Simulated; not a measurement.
A generator proposed this cell of Sb₂O₅.

```yaml
crystal:
  lattice:
    - [-2.69544, 2.69544, 4.64353]
    - [2.69544, -2.69544, 4.64353]
    - [2.69544, 2.69544, -4.64353]
  atoms:
    - { symbol: Sb, position: [0.29191, 0.29191, 0.00000] }
    - { symbol: Sb, position: [0.70809, 0.70809, 0.00000] }
    - { symbol: O, position: [0.01173, 0.55482, 0.00000] }
    - { symbol: O, position: [0.98827, 0.98827, 0.54309] }
    - { symbol: O, position: [0.44518, 0.44518, 0.45691] }
    - { symbol: O, position: [0.55482, 0.01173, 0.00000] }
    - { symbol: O, position: [0.50000, 0.50000, 0.00000] }
```

These are results of DFT PBE, scalar-relativistic, plane waves, PAW, not measurements. Plane waves to 420 eV, a k mesh through Γ of 4×4×4 on the computed 7-atom cell and Gaussian smearing (0.10 eV); no spin polarisation.

Formation energies are uncorrected and refer to the elements' standard structures at the same level (O₂ as a molecule).

Q: How far from equilibrium is it?

A: The pressure is -3.5 GPa (the mean over three directions, positive in compression), the largest force is 0.92 eV/Å, and the energy is −0.94 eV/atom against the elements. The shortest distance is 1.88 Å.

Q: How much does it gain on relaxing, and where does it end?

A: Relaxing gains about 0.14 eV/atom in 14 ionic steps and ends at −1.072 eV/atom on the finer mesh. The symmetry stays I-42m (No. 121). The volume per atom shrinks by 13.6 %, from 19.3 to 16.6 Å³. The shortest distance goes from 1.88 Å (Sb–O) to 1.91 Å (Sb–O). The ratio c/a of the conventional cell changes by a factor of 1.14. Conventional cell: a = 4.918 Å, c = 9.638 Å. Around Sb lie 5 O at 1.91–1.99 Å; O on a site of symmetry m is surrounded by 2 Sb at 1.93–1.99 Å; O on a site of symmetry -42m is surrounded by 2 Sb at 1.91 Å.

The last run used an 8×8×8 mesh for its 7-atom cell and Gaussian smearing of 0.02 eV. Spin–orbit coupling, which can matter for Sb, is left out. The relaxation can't lower the symmetry of the start. A later test with randomly moved atoms led to a structure 16 meV/atom lower, so this end is a saddle point or a shallow minimum.

Wall times with 7 atoms in the input, where recorded: PBE single point, 5.4 s; PBE cell relaxation (3 runs), 30 to 63 s each. They ran on one thread of Arm Neoverse V1. Launch command: `dft run input.yaml --threads 1 --pin off --max-ram 2560MiB --backend cpu --events-out ev --progress --plain --runs-dir out`. This isn't a like-for-like benchmark. The hosts were shared, so the times are rough. The program was a development build.
